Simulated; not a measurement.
## GaN (F-43m): modes against uniaxial strain along [110]

Aim: how do the optical modes of GaN (F-43m) shift and split under this strain?

Program: an electronic-structure code. Level of theory: DFT LDA, scalar-relativistic, plane waves, PAW; PAW set soft_1. Results are calculated unless marked as measured.

## 1. Starting point

The structure is cubic, space group F-43m (No. 216). The conventional cell has a = 4.507 Å, b = 4.507 Å, c = 4.507 Å, α = 90.00°, β = 90.00°, γ = 90.00°. Nearest to N lie 4 Ga at 1.95 Å. Ga has 4 N at 1.95 Å nearest. Farther neighbours and most contacts between anions are not listed.

## 2. Relaxation

Harmonic phonons are second derivatives at a point where the forces vanish, and they are wanted at zero stress, so atoms and cell are relaxed first.

input.yaml reads:

```yaml
crystal:
  lattice:
    - [0.0, 2.2535006075, 2.2535006075]
    - [2.2535006075, 0.0, 2.2535006075]
    - [2.2535006075, 2.2535006075, 0.0]
  atoms:
    - { symbol: "N", position: [0.25, 0.25, 0.25] }
    - { symbol: Ga, position: [0.0, 0.0, 0.0] }
kpoints:
  mp_grid: { grid: [10, 10, 10] }
hamiltonian:
  xc: lda
  pseudopotentials: { kind: paw, paw: { folder: soft_1 }, xc_functional: pbe }
scf:
  occupations: { method: gaussian, width: 0.02 }
output:
  forces: true
  stress: true
  eigenvalues: true
relax:
  adjacent_minimum: "off"
  f_tol: 0.005
  max_steps: 80
  cell: { stress_tol: 0.05 }
```

Started as:

```
dft run input.yaml --threads 4 --pin off --max-ram 10240MiB --backend cpu --events-out ev --progress --plain --runs-dir out
```

Numbers of over 12 decimals in the logs are rounded to 6 here.

What it wrote:

```text
Engine: dft, aarch64-unknown-linux-gnu
Pseudopotentials: kind: paw
Pseudopotential: N, paw, valence charge 5, recommended cutoff 420 eV (normal), soft_1/N.paw
Pseudopotential: Ga, paw, valence charge 13, recommended cutoff 420 eV (normal), soft_1/Ga.paw
Functional definition: SPW92
  exchange = slater_x
  correlation = pw_c
Crystal: 2 atoms, lattice volume = 22.888 Å³
Basis set: ecut = 420 eV, 459 PW (Γ)
Bands: 13, of which v1, the nominal top of the filled ones, is band 9 counted from 1 (8 counted from 0)
Symmetry: 24 space group operations
Space group: F-43m (ITA 216), of the structure as read, at distance tolerance 2.8e-5 Å
k-points: 47 of 1000 (time reversal used)
Non-local potential: N, projectors of the file, l = 0: 2, l = 1: 2, l = 2: 1
Non-local potential: Ga, projectors of the file, l = 0: 2, l = 1: 2, l = 2: 3, l = 3: 1
PAW form: soft (Blöchl's): semilocal exchange-correlation on the pseudo side does not see the compensation charge
PAW frozen core: N, regenerated for the run's functional, and the local potential with it (the file was generated under x = pbe(κ = 0.804, μ = 0.219515), c = pbe(β = 0.066725))
PAW frozen core: Ga, regenerated for the run's functional, and the local potential with it (the file was generated under x = pbe(κ = 0.804, μ = 0.219515), c = pbe(β = 0.066725))
PAW one-centre angular grid: N, 110 points (default); XC on 64 Gauss nodes
PAW one-centre angular grid: Ga, 590 points (default); XC on 64 Gauss nodes
Initial density: superposition of atomic densities (chi_scale 0.1, normalization cell, long waves kept (reshape's long-wave potential 0.00 eV rms))
Initial wavefunctions: pseudopotential atomic-orbital guess
Functional: x = slater, c = lda
SCF iter   1: F=—  HF=-4082.668763 eV  |F-HF|=—  |Δ(HF+E_count)|=         —  Δρ=1.02e-1  dr2=2.07e0  ethr=3.10e-3  ⟨swp⟩=4.8  Hψ=3139  notcnv=0
preconditioner: auto → none  [insulator: Δε(μ)=2.582 eV  Ē_g=19.053 eV  σ=0.020 eV  W_gap=1.00  n_scr=8 (ndim 8)  ℏωp=32.9 eV  f_vac=0.000  D(μ)=0.00/eV (n_scr^D=0)  ε∞_Penn≈4.0]
SCF iter   2: F=—  HF=-4082.150932 eV  |F-HF|=—  |Δ(HF+E_count)|=   5.18e-1  Δρ=3.89e-2  dr2=2.88e-1  ethr=3.10e-3  ⟨swp⟩=2.6  Hψ=1415  notcnv=0
SCF iter   3: F=—  HF=-4082.079171 eV  |F-HF|=—  |Δ(HF+E_count)|=   7.18e-2  Δρ=1.14e-2  dr2=1.19e-2  ethr=1.60e-3  ⟨swp⟩=2.9  Hψ=1164  notcnv=0
SCF iter   4: F=—  HF=-4082.071535 eV  |F-HF|=—  |Δ(HF+E_count)|=   7.64e-3  Δρ=1.81e-3  dr2=3.04e-4  ethr=6.64e-5  ⟨swp⟩=2.0  Hψ=1273  notcnv=0
SCF iter   5: F=—  HF=-4082.071384 eV  |F-HF|=—  |Δ(HF+E_count)|=   1.51e-4  Δρ=2.82e-4  dr2=6.51e-6  ethr=1.69e-6  ⟨swp⟩=2.0  Hψ=1216  notcnv=0
SCF iter   6: F=—  HF=-4082.071387 eV  |F-HF|=—  |Δ(HF+E_count)|=   2.62e-6  Δρ=1.69e-5  dr2=3.23e-8  ethr=5.56e-10  ⟨swp⟩=3.6  Hψ=3086  notcnv=0
SCF iter   7: F=-4082.071387 eV  HF=-4082.071387 eV  |F-HF|=4.09e-12  |Δ(HF+E_count)|=   4.63e-9  Δρ=1.03e-6  dr2=9.94e-11  ethr=1.80e-10  ⟨swp⟩=1.9  Hψ=2061  notcnv=0
SCF 1 converged in 7 iterations: F = -4082.071387 eV  dr2 = 9.94e-11
  greatest PAW one-centre occupation: 0.996 electrons in one spin orbital (limit 2), on the Ga atom at site 1 (counted from 0), in its partial waves of l = 2
relax step   1: F+E_penalty+E_count = -4082.07138677 eV  Δ(F+E_penalty+E_count) = +0.000e0 eV  max|allowed force component| = 2.313e-17 eV/Å  Δτ_max = 0.0000 Å  P = -6.500 GPa  Ω = 22.888 Å³  (7 SCF iters, dr2 threshold 1.00e-7 eV, accepted)
Crystal: 2 atoms, lattice volume = 22.421 Å³
Basis set: ecut = 420 eV, 411 PW (Γ)
Initial density: handed on by an earlier stage of this run
Initial wavefunctions: those handed on with the density
iter 1 solved again at ethr=2.24e-5 eV; its pass at ethr=3.10e-3 eV (dr2=4.03e-3 eV) is discarded
SCF iter   1: F=—  HF=-4082.087159 eV  |F-HF|=—  |Δ(HF+E_count)|=         —  Δρ=4.12e-3  dr2=4.09e-3  ethr=2.24e-5  ⟨swp⟩=1.0  Hψ=3928  notcnv=0
preconditioner: auto → none  [insulator: Δε(μ)=1.904 eV  Ē_g=18.830 eV  σ=0.020 eV  W_gap=1.00  n_scr=8 (ndim 8)  ℏωp=33.3 eV  f_vac=0.000  D(μ)=0.00/eV (n_scr^D=0)  ε∞_Penn≈4.1]
SCF iter   2: F=—  HF=-4082.086101 eV  |F-HF|=—  |Δ(HF+E_count)|=   1.06e-3  Δρ=1.34e-3  dr2=4.96e-4  ethr=2.24e-5  ⟨swp⟩=2.7  Hψ=1027  notcnv=0
SCF iter   3: F=—  HF=-4082.085976 eV  |F-HF|=—  |Δ(HF+E_count)|=   1.25e-4  Δρ=3.72e-4  dr2=1.44e-5  ethr=2.75e-6  ⟨swp⟩=2.6  Hψ=979  notcnv=0
SCF iter   4: F=—  HF=-4082.085965 eV  |F-HF|=—  |Δ(HF+E_count)|=   1.11e-5  Δρ=1.07e-4  dr2=1.07e-6  ethr=8.00e-8  ⟨swp⟩=2.1  Hψ=958  notcnv=0
iter 5 did not close the SCF: its close was put off for the readings that it lacked (scf_convergence_deferred on its scf_iter line)
SCF iter   5: F=-4082.085965 eV  HF=-4082.085965 eV  |F-HF|=4.37e-9  |Δ(HF+E_count)|=   9.97e-8  Δρ=1.09e-5  dr2=9.02e-9  ethr=5.94e-9  ⟨swp⟩=2.1  Hψ=1029  notcnv=0
SCF iter   6: F=-4082.085965 eV  HF=-4082.085965 eV  |F-HF|=1.46e-11  |Δ(HF+E_count)|=   6.51e-9  Δρ=8.35e-7  dr2=8.46e-11  ethr=5.01e-11  ⟨swp⟩=1.1  Hψ=1938  notcnv=0
SCF 2 converged in 6 iterations: F = -4082.085965 eV  dr2 = 8.46e-11
relax step   2: F+E_penalty+E_count = -4082.08596511 eV  Δ(F+E_penalty+E_count) = -1.458e-2 eV  max|allowed force component| = 2.949e-17 eV/Å  Δτ_max = 0.0000 Å  P = -2.697 GPa  Ω = 22.421 Å³  energy of the carried Pulay correction = +1.081e-3 eV  (6 SCF iters, dr2 threshold 2.00e-7 eV, accepted)
Crystal: 2 atoms, lattice volume = 22.102 Å³
iter 1 solved again at ethr=1.11e-5 eV; its pass at ethr=3.10e-3 eV (dr2=2.00e-3 eV) is discarded
SCF iter   1: F=—  HF=-4082.089883 eV  |F-HF|=—  |Δ(HF+E_count)|=         —  Δρ=2.94e-3  dr2=2.04e-3  ethr=1.11e-5  ⟨swp⟩=1.4  Hψ=3579  notcnv=0
preconditioner: auto → none  [insulator: Δε(μ)=1.988 eV  Ē_g=18.939 eV  σ=0.020 eV  W_gap=1.00  n_scr=8 (ndim 8)  ℏωp=33.5 eV  f_vac=0.000  D(μ)=0.00/eV (n_scr^D=0)  ε∞_Penn≈4.1]
SCF iter   2: F=—  HF=-4082.089351 eV  |F-HF|=—  |Δ(HF+E_count)|=   5.32e-4  Δρ=9.57e-4  dr2=2.48e-4  ethr=1.11e-5  ⟨swp⟩=2.6  Hψ=1011  notcnv=0
SCF iter   3: F=—  HF=-4082.089289 eV  |F-HF|=—  |Δ(HF+E_count)|=   6.21e-5  Δρ=2.92e-4  dr2=8.83e-6  ethr=1.38e-6  ⟨swp⟩=2.9  Hψ=1004  notcnv=0
SCF iter   4: F=—  HF=-4082.089283 eV  |F-HF|=—  |Δ(HF+E_count)|=   5.86e-6  Δρ=8.23e-5  dr2=6.01e-7  ethr=4.90e-8  ⟨swp⟩=2.2  Hψ=974  notcnv=0
iter 5 did not close the SCF: its close was put off for the readings that it lacked (scf_convergence_deferred on its scf_iter line)
SCF iter   5: F=-4082.089283 eV  HF=-4082.089283 eV  |F-HF|=1.06e-9  |Δ(HF+E_count)|=   8.80e-8  Δρ=6.35e-6  dr2=3.17e-9  ethr=3.34e-9  ⟨swp⟩=2.0  Hψ=858  notcnv=0
SCF iter   6: F=-4082.089283 eV  HF=-4082.089283 eV  |F-HF|=1.07e-10  |Δ(HF+E_count)|=   1.98e-9  Δρ=8.26e-7  dr2=1.00e-10  ethr=1.76e-11  ⟨swp⟩=1.3  Hψ=1863  notcnv=0
SCF 3 converged in 6 iterations: F = -4082.089283 eV  dr2 = 1.00e-10
relax step   3: F+E_penalty+E_count = -4082.08928301 eV  Δ(F+E_penalty+E_count) = -3.318e-3 eV  max|allowed force component| = 3.701e-17 eV/Å  Δτ_max = 0.0000 Å  P = +0.160 GPa  Ω = 22.102 Å³  energy of the carried Pulay correction = +1.833e-3 eV  (6 SCF iters, dr2 threshold 2.00e-7 eV, accepted)
[...]
relax step   4: F+E_penalty+E_count = -4082.08924968 eV  Δ(F+E_penalty+E_count) = +3.333e-5 eV  max|allowed force component| = 1.156e-17 eV/Å  Δτ_max = 0.0000 Å  P = -0.004 GPa  Ω = 22.119 Å³  energy of the carried Pulay correction = +1.791e-3 eV  (6 SCF iters, dr2 threshold 6.44e-8 eV, accepted)
[...]
relax step   5: F+E_penalty+E_count = -4082.08780461 eV  Δ(F+E_penalty+E_count) = +1.445e-3 eV  max|allowed force component| = 3.469e-17 eV/Å  Δτ_max = 0.0000 Å  P = -0.107 GPa  Ω = 22.119 Å³  stress off target by 1.07e-1 GPa  SCF on the basis re-selected at this cell (its energy is not comparable with the rows above)  (6 SCF iters)
[...]
relax step   6: F+E_penalty+E_count = -4082.08783562 eV  Δ(F+E_penalty+E_count) = -3.101e-5 eV  max|allowed force component| = 3.469e-17 eV/Å  Δτ_max = 0.0000 Å  P = -0.001 GPa  Ω = 22.108 Å³  energy of the carried Pulay correction = +2.715e-5 eV  (6 SCF iters, dr2 threshold 2.85e-8 eV, accepted)
iter 1 solved again at ethr=2.05e-8 eV; its pass at ethr=3.10e-3 eV (dr2=3.69e-6 eV) is discarded
SCF iter   1: F=—  HF=-4082.087778 eV  |F-HF|=—  |Δ(HF+E_count)|=         —  Δρ=5.47e-6  dr2=9.89e-10  ethr=2.05e-8  ⟨swp⟩=3.2  Hψ=4954  notcnv=0
preconditioner: auto → none  [insulator: Δε(μ)=1.961 eV  Ē_g=18.927 eV  σ=0.020 eV  W_gap=1.00  n_scr=8 (ndim 8)  ℏωp=33.5 eV  f_vac=0.000  D(μ)=0.00/eV (n_scr^D=0)  ε∞_Penn≈4.1]
SCF iter   2: F=—  HF=-4082.087778 eV  |F-HF|=—  |Δ(HF+E_count)|=   5.01e-7  Δρ=2.81e-6  dr2=2.98e-10  ethr=5.50e-12  ⟨swp⟩=2.0  Hψ=1025  notcnv=0
SCF iter   3: F=—  HF=-4082.087778 eV  |F-HF|=—  |Δ(HF+E_count)|=  1.43e-10  Δρ=6.49e-7  dr2=2.23e-11  ethr=1.66e-12  ⟨swp⟩=2.2  Hψ=1009  notcnv=0
iter 4 did not close the SCF: its close was put off for the readings that it lacked (scf_convergence_deferred on its scf_iter line)
SCF iter   4: F=-4082.087778 eV  HF=-4082.087778 eV  |F-HF|=4.55e-13  |Δ(HF+E_count)|=  2.50e-11  Δρ=1.49e-7  dr2=1.39e-12  ethr=1.00e-12  ⟨swp⟩=2.0  Hψ=834  notcnv=0
iter 5 did not close the SCF: its close was put off for the readings that it lacked (scf_convergence_deferred on its scf_iter line)
SCF iter   5: F=-4082.087778 eV  HF=-4082.087778 eV  |F-HF|=4.55e-13  |Δ(HF+E_count)|=  1.82e-12  Δρ=1.31e-8  dr2=8.22e-15  ethr=1.00e-12  ⟨swp⟩=1.0  Hψ=611  notcnv=0
iter 6 did not close the SCF: its close was put off for the readings that it lacked (scf_convergence_deferred on its scf_iter line)
SCF iter   6: F=-4082.087778 eV  HF=-4082.087778 eV  |F-HF|=0.00e0  |Δ(HF+E_count)|=  4.55e-13  Δρ=1.38e-9  dr2=1.69e-16  ethr=1.00e-12  ⟨swp⟩=1.0  Hψ=611  notcnv=0
iter 7 did not close the SCF: its close was put off for the readings that it lacked (scf_convergence_deferred on its scf_iter line)
SCF iter   7: F=-4082.087778 eV  HF=-4082.087778 eV  |F-HF|=4.55e-13  |Δ(HF+E_count)|=  4.55e-13  Δρ=2.27e-10  dr2=5.52e-18  ethr=1.00e-12  ⟨swp⟩=1.0  Hψ=611  notcnv=0
SCF iter   8: F=-4082.087778 eV  HF=-4082.087778 eV  |F-HF|=4.55e-13  |Δ(HF+E_count)|=  4.55e-13  Δρ=3.47e-11  dr2=1.79e-19  ethr=1.00e-12  ⟨swp⟩=1.2  Hψ=1463  notcnv=0
SCF 7 converged in 8 iterations: F = -4082.087778 eV  dr2 = 1.79e-19
relax step   7: F+E_penalty+E_count = -4082.08777815 eV  Δ(F+E_penalty+E_count) = +5.747e-5 eV  max|allowed force component| = 5.320e-17 eV/Å  Δτ_max = 0.0000 Å  P = -0.001 GPa  Ω = 22.108 Å³  stress off target by 1.38e-3 GPa  SCF on the basis re-selected at this cell (its energy is not comparable with the rows above)  (8 SCF iters)
basis re-selected at this cell: Δ(F+E_penalty+E_count) = +5.747e-5 eV, ΔP = -0.001 GPa vs the last step (what re-selecting the basis moved, of the pressure what is left beyond the Pulay correction that the steps carried, after the strain that the cell walked since its last selection, with what the two solves' SCF thresholds leave and, on support functions, any second-order correction that the steps lacked; it is no m [...]
SCF converged after 8 iterations
Free energy (F): -4082.087778 eV
Harris-Foulkes:  -4082.087778 eV  (|F-HF|=4.55e-13)
Internal energy: -4082.087778 eV  (E = F + TS)
E sigma→0 (E₀):  -4082.087778 eV
Fermi energy:    10.786263 eV
--- Per-component energies (eV) ---
  E_band       = -4.800310
  E_kinetic    = 241.784932
  E_local      = -1390.188625  (includes V_loc(G=0)·N_el)
  E_nonlocal   = -51.791858
  E_hartree    = 883.352143
  E_xc         = -121.845786
  E_vxc        = -131.438246  (∫ρ·V_xc dr)
  E_paw        = -2039.317283  (= ΣΔE_a)
  E_vpaw       = -439.871437  (= ΣTr[D̂ρ^β])
  E_aug_tail   = 0.000639  (compensation charges beyond the density's cutoff)
  E_ewald      = -1605.890464
  E_core_change = 1.808525  (= ΣΔE_core)
  E_smearing   = -0.000000  (= −TS)
  E_closure    = 0.000000  (closes the sum)
  Σ components = -4082.087778   (vs F -4082.087778, Δ=0.00e0)
--- Forces (eV/Å), atoms counted from 1 ---
  atom   1  N     -0.00000000    -0.00000000    -0.00000000
  atom   2  Ga     0.00000000     0.00000000    -0.00000000
  max |Σ_I F_I| component: 1.02e-16 eV/Å
--- Stress (GPa, compression-positive) ---
       -0.001384       0.000000      -0.000000
        0.000000      -0.001384       0.000000
       -0.000000       0.000000      -0.001384
  P = ⅓ Tr σ = -0.0014 GPa (-0.014 kbar)
--- Band table (eV; the first three rows and the last of 47) ---
  k-point 0: bands = [... 5 lower, -3.4683, 9.8055, 9.8055, 9.8055, 11.7668, 20.1474, 20.1474, 20.1474]
  k-point 1: bands = [... 5 lower, -3.4698, 8.7244, 9.6920, 9.6920, 12.5799, 19.6436, 20.3182, 20.3182]
  k-point 2: bands = [... 5 lower, -3.4687, 6.8628, 9.4143, 9.4143, 13.6387, 18.8623, 20.5904, 20.5904]
  k-point 46: bands = [... 5 lower, -1.3030, 3.8369, 6.0209, 6.0263, 15.6019, 18.1657, 20.6834, 20.9635]
--- Relaxed structure (5 steps of the walk, 5 accepted, 2 SCFs on fresh bases) ---
  F+E_penalty+E_count = -4082.08777815 eV   max|allowed force component| = 5.320e-17 eV/Å   (the final SCF, on the basis selected at the relaxed cell)
  cell:  # Å, volume = 22.1077 Å³
    - [0, 2.227603, 2.227603]
    - [2.227603, 0, 2.227603]
    - [2.227603, 2.227603, 0]
  atoms:
    - { symbol: N, position: [0.25, 0.25, 0.250000] }
    - { symbol: Ga, position: [0, 0, 0] }
```

Wall time 4.2 s (4 threads of Arm Neoverse V1, shared host); peak memory 0.31 GiB.

Relaxation path:

```
step  energy less that of the first step (eV)  largest force component (eV/Å)  pressure (GPa)  volume (Å³)
   1                                   0.0000                          0.0000           -6.50        22.89
   2                                  -0.0146                          0.0000           -2.70        22.42
   3                                  -0.0179                          0.0000            0.16        22.10
   4                                  -0.0179                          0.0000            0.00        22.12
  5*                                  -0.0164                          0.0000           -0.11        22.12
   6                                  -0.0164                          0.0000            0.00        22.11
  7*                                  -0.0164                          0.0000            0.00        22.11
```

Relaxation steps marked * repeat the geometry before them on a plane-wave basis chosen anew for their cell, so energy and pressure can jump there.

The run keeps the 24 symmetry operations that it works with, so distortions that break them were not tested.

```
conventional cell, symmetrised  before  after  change
                         a (Å)   4.507  4.455  -1.1 %
                         b (Å)   4.507  4.455  -1.1 %
                         c (Å)   4.507  4.455  -1.1 %
              volume (Å³/atom)   11.44  11.05  -3.4 %
```

Final coordinates:

```cif
data_structure
_symmetry_space_group_name_H-M 'P 1'
_symmetry_Int_Tables_number 1
_cell_length_a 3.1503
_cell_length_b 3.1503
_cell_length_c 3.1503
_cell_angle_alpha 60.000
_cell_angle_beta 60.000
_cell_angle_gamma 60.000
_cell_volume 22.11
loop_
_atom_site_label
_atom_site_type_symbol
_atom_site_fract_x
_atom_site_fract_y
_atom_site_fract_z
_atom_site_occupancy
N1 N 0.25000 0.25000 0.25000 1
Ga2 Ga 0.00000 0.00000 0.00000 1
```

This step gave:

```
pressure          : -0.001384 GPa
gap on the k-mesh : 1.961 eV
volume per atom   : 11.05 Å³
```

In this step the volume went from 11.44 to 11.05 Å³/atom.

## 3. Tight relaxation

Phonons need small forces and stress, so the relaxation is finished with tight tolerances on 12×12×12 k points.

input.yaml, the sections that differ from step 2:

```yaml
crystal:
  lattice:
    - [0.0, 2.2276025128, 2.2276025128]
    - [2.2276025128, 0.0, 2.2276025128]
    - [2.2276025128, 2.2276025128, 0.0]
  atoms:
    - { symbol: "N", position: [0.25, 0.25, 0.25] }
    - { symbol: Ga, position: [0.0, 0.0, 0.0] }
kpoints:
  mp_grid: { grid: [12, 12, 12] }
scf:
  occupations: { method: fixed }
relax:
  adjacent_minimum: "off"
  f_tol: 0.001
  max_steps: 60
  cell: { stress_tol: 0.01 }
# hamiltonian, output: as in step 2
```

What it wrote:

```text
[...]
Crystal: 2 atoms, lattice volume = 22.108 Å³
Basis set: ecut = 420 eV, 411 PW (Γ)
Bands: 13, of which v1, the nominal top of the filled ones, is band 9 counted from 1 (8 counted from 0)
Symmetry: 24 space group operations
[...]
k-points: 72 of 1728 (time reversal used)
[...]
k-point 71: bands = [... 5 lower, -1.2721, 3.8936, 5.9120, 5.9422, 15.9946, 18.3826, 20.2309, 20.8609]
--- Relaxed structure (1 steps of the walk, 1 accepted, 1 SCFs on fresh bases) ---
[...]
cell:  # Å, volume = 22.1077 Å³
    - [0.0, 2.2276025128, 2.2276025128]
    - [2.2276025128, 0.0, 2.2276025128]
    - [2.2276025128, 2.2276025128, 0.0]
  atoms:
    - { symbol: N, position: [0.25, 0.25, 0.25] }
    - { symbol: Ga, position: [0.0, 0.0, 0.0] }
[key lines of the parts left out:]
SCF converged after 5 iterations
Free energy (F): -4082.087848 eV
Fermi energy:    9.805454 eV
P = ⅓ Tr σ = -0.0007 GPa (-0.007 kbar)
```

Elapsed: 1.7 s, on 4 threads; peak memory 0.31 GiB; 5.8 s of CPU time.

Little changed from the start: no atom moved by 0.005 Å and no cell edge by 0.1 %.

This step gave:

- pressure: -7.36e-4 GPa

The forces vanish by symmetry and the pressure is -0.001 GPa, within the tolerances set. The cell now holds 11.05 Å³/atom.

[end of part 1 of 3]

[Logs are printed without paths, hosts, clocks, repeated set-up lines and the standing remarks that a program may print on its own settings, such as how far it seeks lower states.]

[Hosts, paths, dates, database ids (printed as entryN), source tags and the programs' standing remarks are cut or masked in the printed files.]
